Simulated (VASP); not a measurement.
# ZrH (F-43m) in VASP: relaxation of cell and atoms with PBE

Aim: the relaxation of cell and atoms of ZrH with PBE.

Everything below comes from runs of VASP 6.6.1. Logs are shortened: lines on timing, memory, paths and dates and some standing lists are left out, and cuts for length are marked.

## (1) The structure

It takes space group F-43m (No. 216, cubic). The conventional cell has a = 4.719 Å, b = 4.719 Å, c = 4.719 Å, α = 90.00°, β = 90.00°, γ = 90.00°. Zr (site symmetry -43m) has 4 H at 2.04 Å as nearest neighbours. Around H (site symmetry -43m) lie 4 Zr at 2.04 Å.

The cell was built by a generator and needn't be a form met in nature.

## (2) Relaxation of cell and atoms, PBE

Contents of INCAR:

```
SYSTEM = ZrH
PREC = Normal ; ENCUT = 520
EDIFF = 1E-4 ; ISMEAR = 0
SIGMA = 0.15 ; LREAL = .False.
LASPH = .True. ; NELM = 60
ALGO = Fast ; ISIF = 3
LWAVE = .False. ; LCHARG = .False.
GGA = PE ; IBRION = 2
NSW = 24 ; EDIFFG = -0.08
```

Contents of KPOINTS:

```
Automatic mesh
0
Gamma
  7 7 7
  0 0 0
```

Contents of POSCAR:

```
ZrH
1.0
    0.0000000000      2.3594639400      2.3594639400
    2.3594639400      0.0000000000      2.3594639400
    2.3594639400      2.3594639400      0.0000000000
Zr H
1 1
Direct
    0.0000000000      0.0000000000      0.0000000000
    0.7500000000      0.7500000000      0.7500000000
```

Potentials or basis: VASP PAW PBE potentials, release 64 (Zr_sv, H).

Run with:

```bash
$ cat potpaw_PBE.64/Zr_sv/POTCAR potpaw_PBE.64/H/POTCAR > POTCAR
$ mpirun -np 1 vasp_std > vasp.out
```

OUTCAR:

```text
SYSTEM = ZrH
   PREC = Normal
   ENCUT = 520
   EDIFF = 1E-4
   ISMEAR = 0
   LREAL = .False.
   LASPH = .True.
   NELM = 60
   ISIF = 3
   GGA = PE
   IBRION = 2
   NSW = 24
   EDIFFG = -0.08

 ion  position               nearest neighbor table
   1  0.000  0.000  0.000-   2 2.04   2 2.04   2 2.04   2 2.04
   2  0.750  0.750  0.750-   1 2.04   1 2.04   1 2.04   1 2.04

  LATTYP: Found a face centered cubic cell.
 ALAT       =     4.7189278800

  Lattice vectors:

 A1 = (   0.0000000000,   2.3594639400,   2.3594639400)
 A2 = (   2.3594639400,   0.0000000000,   2.3594639400)
 A3 = (   2.3594639400,   2.3594639400,   0.0000000000)

Analysis of symmetry for initial positions (statically):
=====================================================================
 Subroutine PRICEL returns:
 Original cell was already a primitive cell.

 Routine SETGRP: Setting up the symmetry group for a
 face centered cubic supercell.

 Subroutine GETGRP returns: Found 24 space group operations
 (whereof 24 operations were pure point group operations)
 out of a pool of 48 trial point group operations.

The static configuration has the point symmetry T_d .

Analysis of symmetry for dynamics (positions and initial velocities):
=====================================================================
 Subroutine PRICEL returns:
 Original cell was already a primitive cell.

 Routine SETGRP: Setting up the symmetry group for a
 face centered cubic supercell.

 Subroutine GETGRP returns: Found 24 space group operations
 (whereof 24 operations were pure point group operations)
 out of a pool of 48 trial point group operations.

The dynamic configuration has the point symmetry T_d .

 Subroutine INISYM returns: Found 24 space group operations
 (whereof 24 operations are pure point group operations),
 and found     1 'primitive' translations

----------------------------------------------------------------------------------------

                                     Primitive cell

  volume of cell :      26.2706

  direct lattice vectors                    reciprocal lattice vectors
     0.000000000  2.359463940  2.359463940    -0.211912541  0.211912541  0.211912541
     2.359463940  0.000000000  2.359463940     0.211912541 -0.211912541  0.211912541
     2.359463940  2.359463940  0.000000000     0.211912541  0.211912541 -0.211912541

  length of vectors
     3.336785904  3.336785904  3.336785904     0.367043289  0.367043289  0.367043289

  position of ions in fractional coordinates (direct lattice)
     0.000000000  0.000000000  0.000000000
     0.750000000  0.750000000  0.750000000

  ion indices of the primitive-cell ions
   primitive index   ion index
                 1           1
                 2           2

----------------------------------------------------------------------------------------

 KPOINTS: Automatic mesh

Automatic generation of k-mesh.
 Grid dimensions read from file:
 generate k-points for:    7    7    7

 Generating k-lattice:

  Cartesian coordinates                     Fractional coordinates (reciprocal lattice)
    -0.030273220  0.030273220  0.030273220     0.142857143  0.000000000  0.000000000
     0.030273220 -0.030273220  0.030273220     0.000000000  0.142857143  0.000000000
     0.030273220  0.030273220 -0.030273220     0.000000000  0.000000000  0.142857143

  Length of vectors
     0.052434756  0.052434756  0.052434756

  Shift w.r.t. Gamma in fractional coordinates (k-lattice)
     0.000000000  0.000000000  0.000000000

 Subroutine IBZKPT returns following result:
 ===========================================

 Found     20 irreducible k-points:

 Following reciprocal coordinates:
            Coordinates               Weight
  0.000000  0.000000  0.000000      1.000000
  0.142857  0.000000  0.000000      8.000000
  0.285714  0.000000  0.000000      8.000000
  0.428571  0.000000  0.000000      8.000000
  0.142857  0.142857  0.000000      6.000000
  0.285714  0.142857  0.000000     24.000000
[... 12 lines left out ...]
 -0.428571  0.428571  0.142857     24.000000
 -0.285714  0.428571  0.142857     24.000000
   k-points           NKPTS =     20   k-points in BZ     NKDIM =     20   number of bands    NBANDS=     10
   number of dos      NEDOS =    301   number of ions     NIONS =      2
   total plane-waves  NPLWV =   8000
   dimension x,y,z NGX =    20 NGY =   20 NGZ =   20
   dimension x,y,z NGXF=    40 NGYF=   40 NGZF=   40
   ions per type =               1   1
   NGX,Y,Z   is equivalent  to a cutoff of   9.96,  9.96,  9.96 a.u.
   NGXF,Y,Z  is equivalent  to a cutoff of  19.93, 19.93, 19.93 a.u.
 SYSTEM =  ZrH
   PREC   = normal    normal or accurate (medium, high low for compatibility)
   ISTART =      0    job   : 0-new  1-cont  2-samecut
   ICHARG =      2    charge: 1-file 2-atom 10-const
   ISPIN  =      1    spin polarized calculation?
   LNONCOLLINEAR =      F non collinear calculations
   LSORBIT =      F    spin-orbit coupling
   LASPH  =      T    aspherical Exc in radial PAW
   ENCUT  =  520.0 eV  38.22 Ry    6.18 a.u.   6.20  6.20  6.20*2*pi/ulx,y,z
   NELM   =     60;   NELMIN=  2; NELMDL= -5     # of ELM steps
   EDIFF  = 0.1E-03   stopping-criterion for ELM
   LREAL  =      F    real-space projection
   EDIFFG = -.8E-01   stopping-criterion for IOM
   NSW    =     24    number of steps for IOM
   IBRION =      2    ionic relax: 0-MD 1-quasi-New 2-CG
   NFREE  =      1    steps in history (QN), initial steepest desc. (CG)
   ISIF   =      3    stress and relaxation
   ISYM   =      2    0-nonsym 1-usesym 2-fastsym
   POTIM  = 0.5000    time-step for ionic-motion
   TEBEG  =    0.0;   TEEND  =   0.0 temperature during run
   PSTRESS=    0.0 pullay stress
   NELECT =      13.0000    total number of electrons
   NUPDOWN=      -1.0000    fix difference up-down
   EMIN   =  10.00;   EMAX   =-10.00  energy-range for DOS
   EFERMI =   0.00;   METHOD = LEGACY
   ISMEAR =     0;   SIGMA  =   0.15  broadening in eV -4-tet -1-fermi 0-gaus
   EFERMI_NEDOS =   21; number of points for ismear=-14 and -15
   IALGO  =     68    algorithm
   IMIX   =      4    mixing-type and parameters
     AMIX     =   0.40;   BMIX     =  1.00
     AMIX_MAG =   1.60;   BMIX_MAG =  1.00
  volume/ion in A,a.u.               =      13.14        88.64
  Fermi-wavevector in a.u.,A,eV,Ry     =   1.294889  2.446986 22.813406  1.676738
  Thomas-Fermi vector in A             =   2.426444
   LORBIT       =      0    0 simple, 1 ext, 2 COOP (PROOUT), +10 PAW based schemes
   GGA     = PE    functional components
   LHFCALC =     F    Hartree Fock is set to
   AEXX    =    0.0000 exact exchange contribution
   IVDW    =     0    specifies the selected vdW correction
   LEPSILON=     F    determine dielectric tensor
   LRPA    =     F    only Hartree local field effects (RPA)
 conjugate gradient relaxation of ions
 non-spin polarized calculation
 RMM-DIIS sequential band-by-band and
 Gauss-broadening in eV      SIGMA  =   0.15
  energy-cutoff  :      520.00
  volume of cell :       26.27
 maximum number of plane-waves:       725
   NGX = 13   NGY = 13   NGZ = 13

--------------------------------------- Ionic step        1  -------------------------------------------

 number of electron      12.9999996 magnetization

 Free energy of the ion-electron system (eV)
  ---------------------------------------------------
  ext. energy  EPLUGINS =         0.00000000
  ---------------------------------------------------
  free energy    TOTEN  =       -12.56623552 eV

  energy without entropy =      -12.54443752  energy(sigma->0) =      -12.55533652

------------------------ aborting loop because EDIFF is reached ----------------------------------------

  FORCE on cell =-STRESS in cart. coord.  units (eV):
  Direction    XX          YY          ZZ          XY          YZ          ZX
  --------------------------------------------------------------------------------------
  -------------------------------------------------------------------------------------
  Total        0.4660855      0.4660855      0.4660855      0.0000000      0.0000000      0.0000000
  in kB       28.4253692     28.4253692     28.4253692      0.0000000      0.0000000      0.0000000
  external PRESSURE =      28.4253692 kB  Pullay stress =       0.0000000 kB

 VOLUME and BASIS-vectors are now :
 -----------------------------------------------------------------------------
  energy-cutoff  :      520.00
  volume of cell :       26.27
      direct lattice vectors                 reciprocal lattice vectors
     0.000000000  2.359463940  2.359463940    -0.211912541  0.211912541  0.211912541
     2.359463940  0.000000000  2.359463940     0.211912541 -0.211912541  0.211912541
     2.359463940  2.359463940  0.000000000     0.211912541  0.211912541 -0.211912541

 POSITION                                       TOTAL-FORCE (eV/Angst)
 -----------------------------------------------------------------------------------
      0.00000      0.00000      0.00000        -0.000000     -0.000000     -0.000000
      3.53920      3.53920      3.53920         0.000000      0.000000      0.000000
 -----------------------------------------------------------------------------------
    total drift:                               -0.000000     -0.000000     -0.000000

  FREE ENERGIE OF THE ION-ELECTRON SYSTEM (eV)
  ---------------------------------------------------
  free  energy   TOTEN  =       -12.5662355205 eV
[... 17 lines left out ...]
 VOLUME and BASIS-vectors are now :
 -----------------------------------------------------------------------------
  energy-cutoff  :      520.00
  volume of cell :       27.17
      direct lattice vectors                 reciprocal lattice vectors
     0.000000000  2.385990449  2.385990449    -0.209556581  0.209556581  0.209556581
     2.385990449  0.000000000  2.385990449     0.209556581 -0.209556581  0.209556581
     2.385990449  2.385990449  0.000000000     0.209556581  0.209556581 -0.209556581

 POSITION                                       TOTAL-FORCE (eV/Angst)
 -----------------------------------------------------------------------------------
      2.38599      4.77198      2.38599        -0.000000     -0.000000     -0.000000
      3.57899      3.57899      3.57899         0.000000      0.000000      0.000000
 -----------------------------------------------------------------------------------
    total drift:                               -0.000000     -0.000000     -0.000000

  FREE ENERGIE OF THE ION-ELECTRON SYSTEM (eV)
  ---------------------------------------------------
  free  energy   TOTEN  =       -12.5715595972 eV

  energy  without entropy=      -12.5499687028  energy(sigma->0) =      -12.56076415

--------------------------------------- Ionic step        3  -------------------------------------------

 number of electron      12.9999998 magnetization

 Free energy of the ion-electron system (eV)
  ---------------------------------------------------
  ext. energy  EPLUGINS =         0.00000000
  ---------------------------------------------------
  free energy    TOTEN  =       -12.57259591 eV

  energy without entropy =      -12.55090273  energy(sigma->0) =      -12.56174932

 E-fermi :   7.7584     XC(G=0): -10.8873

 val. band max:        7.7444490396   @ k =   0.4286   0.2857   0.0000
 cond. band min:       7.7924473835   @ k =   0.4286   0.2857   0.1429
 fundamental gap:      0.0479983439
 Fermi energy:         7.7584076613

 k-point     1 :       0.0000    0.0000    0.0000
  band No.  band energies     occupation
      1     -41.1563      2.00000
      2     -18.8467      2.00000
      3     -18.8467      2.00000
      4     -18.8467      2.00000
      5      -0.1138      2.00000
      6       8.3171      0.00000
      7       8.3171      0.00000
      8       8.3171      0.00000
      9      10.6425      0.00000
     10      11.6007      0.00000

 k-point     2 :       0.1429    0.0000    0.0000
  band No.  band energies     occupation
      1     -41.1411      2.00000
      2     -18.9762      2.00000
      3     -18.8627      2.00000
      4     -18.8627      2.00000
      5       0.3102      2.00000
      6       7.3612      1.99982
      7       8.5428      0.00000
      8       8.5428      0.00000
      9      10.4665      0.00000
     10      10.4667      0.00000

 k-point     3 :       0.2857    0.0000    0.0000
  band No.  band energies     occupation
      1     -41.1068      2.00000
      2     -19.2572      2.00000
      3     -18.8983      2.00000
      4     -18.8983      2.00000
      5       1.1778      2.00000
      6       6.6667      2.00000
      7       8.6267      0.00000
      8       8.6267      0.00000
      9      10.8128      0.00000
     10      10.8128      0.00000
[... 232 lines left out ...]
 VOLUME and BASIS-vectors are now :
 -----------------------------------------------------------------------------
  energy-cutoff  :      520.00
  volume of cell :       26.91
      direct lattice vectors                 reciprocal lattice vectors
     0.000000000  2.378415448  2.378415448    -0.210223996  0.210223996  0.210223996
     2.378415448  0.000000000  2.378415448     0.210223996 -0.210223996  0.210223996
     2.378415448  2.378415448  0.000000000     0.210223996  0.210223996 -0.210223996

 POSITION                                       TOTAL-FORCE (eV/Angst)
 -----------------------------------------------------------------------------------
      0.00000      0.00000      0.00000        -0.000000     -0.000000     -0.000000
      3.56762      3.56762      3.56762         0.000000      0.000000      0.000000
 -----------------------------------------------------------------------------------
    total drift:                               -0.000000     -0.000000     -0.000000

  FREE ENERGIE OF THE ION-ELECTRON SYSTEM (eV)
  ---------------------------------------------------
  free  energy   TOTEN  =       -12.5725959111 eV

  energy  without entropy=      -12.5509027329  energy(sigma->0) =      -12.56174932

 reached required accuracy - stopping structural energy minimisation
```

Wall time 19 s (1 thread of AMD EPYC 7R43 (Zen 3), shared host); peak memory 0.09 GiB.

Results:

```
Free energy                            : -12.5726 eV
Relaxed volume                         : 13.45 Å³/atom
Relaxed cell                           : a = 3.364 Å, b = 3.364 Å, c = 3.364 Å, α = 60.00°, β = 60.00°, γ = 60.00°
Space group after relaxing (to 0.05 Å) : F-43m (No. 216)
Energy gained by relaxing              : 3.2 meV/atom
Ionic steps                            : 3
Pressure after relaxing                : 0.3 GPa
Band gap on the k mesh                 : none (metal or under the smearing width)
```

The path:
```csv
step,energy change (eV),largest force (eV/Å),pressure (GPa),volume (Å³)
1,0.0000,0.0000,2.84,26.27
2,-0.0053,0.0000,-2.37,27.17
3,-0.0064,0.0000,0.31,26.91
```

Final structure:
```
CELL_PARAMETERS angstrom
0.00000 2.37842 2.37842
2.37842 0.00000 2.37842
2.37842 2.37842 0.00000
ATOMIC_POSITIONS crystal
Zr 0.00000 0.00000 0.00000
H 0.75000 0.75000 0.75000
```

Caveat: the relaxation stopped at a loose force limit of 0.08 eV/Å, so its end isn't a converged minimum.
